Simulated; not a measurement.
Method: DFT PBE, scalar-relativistic, plane waves, PAW. Settings: cutoff 420 eV, Γ-centred meshes spaced at most about 0.3 Å⁻¹, and about 0.25 Å⁻¹ or finer for metals (2π included), Gaussian smearing. No spin polarisation.

Temperature and zero-point effects are left out.

Two relaxed structures of Hf3Ti2N5:

A.

```yaml
crystal:
  lattice:
    - [-1.57459, 1.57459, 11.11202]
    - [1.57459, -1.57459, 11.11202]
    - [1.57459, 1.57459, -11.11202]
  atoms:
    - { symbol: Hf, position: [0.00000, 0.00000, 0.00000] }
    - { symbol: Hf, position: [0.60542, 0.60542, 0.00000] }
    - { symbol: Hf, position: [0.39458, 0.39458, 0.00000] }
    - { symbol: Ti, position: [0.20502, 0.20502, 0.00000] }
    - { symbol: Ti, position: [0.79498, 0.79498, 0.00000] }
    - { symbol: N, position: [0.10339, 0.10339, 0.00000] }
    - { symbol: N, position: [0.70263, 0.70263, 0.00000] }
    - { symbol: N, position: [0.29737, 0.29737, 0.00000] }
    - { symbol: N, position: [0.89661, 0.89661, 0.00000] }
    - { symbol: N, position: [0.50000, 0.50000, 0.00000] }
```

B.

```yaml
crystal:
  lattice:
    - [1.57595, 0.90988, 12.72753]
    - [-1.57595, 0.90988, 12.72753]
    - [0.00000, -1.81975, 12.72753]
  atoms:
    - { symbol: Hf, position: [0.70215, 0.70215, 0.70215] }
    - { symbol: Hf, position: [0.29785, 0.29785, 0.29785] }
    - { symbol: Hf, position: [0.50000, 0.50000, 0.50000] }
    - { symbol: Ti, position: [0.10044, 0.10044, 0.10044] }
    - { symbol: Ti, position: [0.89956, 0.89956, 0.89956] }
    - { symbol: N, position: [0.40243, 0.40243, 0.40243] }
    - { symbol: N, position: [0.00000, 0.00000, 0.00000] }
    - { symbol: N, position: [0.59757, 0.59757, 0.59757] }
    - { symbol: N, position: [0.20065, 0.20065, 0.20065] }
    - { symbol: N, position: [0.79935, 0.79935, 0.79935] }
```

Task: Which arrangement of the elements on these sites is preferred, and by what margin?

Result: They are level within the accuracy (5 meV/atom apart, with B the lower in these runs). The two share one framework of sites and differ in which element sits where. A has Hf and Ti ordered on rock salt sites, space group I4/mmm (No. 139), 11.0 Å³/atom and no gap on its mesh; B has Hf and Ti ordered on rock salt sites, space group R-3m (No. 166), 11.0 Å³/atom and no gap. Counting N atoms around Hf and Ti (those within 1.25 times the shortest such distance or 1.15 times the sum of covalent radii, 1.27 where that leaves under three), A and B both have Hf 6, Ti 6. In A, Hf on a site of symmetry 4/mmm is surrounded by 6 N at 2.23–2.30 Å and 12 Hf at 3.15–3.23 Å; Ti has 1 N at 2.05 Å, 5 N at 2.23–2.26 Å, 8 Ti at 2.99–3.15 Å and 4 Hf at 3.14 Å; around N on a site of symmetry 4mm lie 5 Hf at 2.23–2.30 Å and 1 Ti at 2.26 Å; 3 more sites not described. In B, Hf on a site of symmetry 3m is surrounded by 6 N at 2.23–2.27 Å, 3 Ti at 3.08 Å and 9 Hf at 3.15–3.26 Å; Ti is surrounded by 6 N at 2.18–2.20 Å and 6 Hf at 3.08–3.12 Å; N on a site of symmetry 3m is surrounded by 3 Ti at 2.18 Å and 3 Hf at 2.23 Å; 3 more sites not described. Both come from invented guesses.

The k mesh leaves some 4 meV/atom of noise in the energy of each metallic cell. Spin–orbit coupling, which can matter for Hf, is left out. A magnetic state wasn't ruled out in cells without spin, among them I4/mmm, R-3m. Cells relaxed within their symmetry can be saddle points.
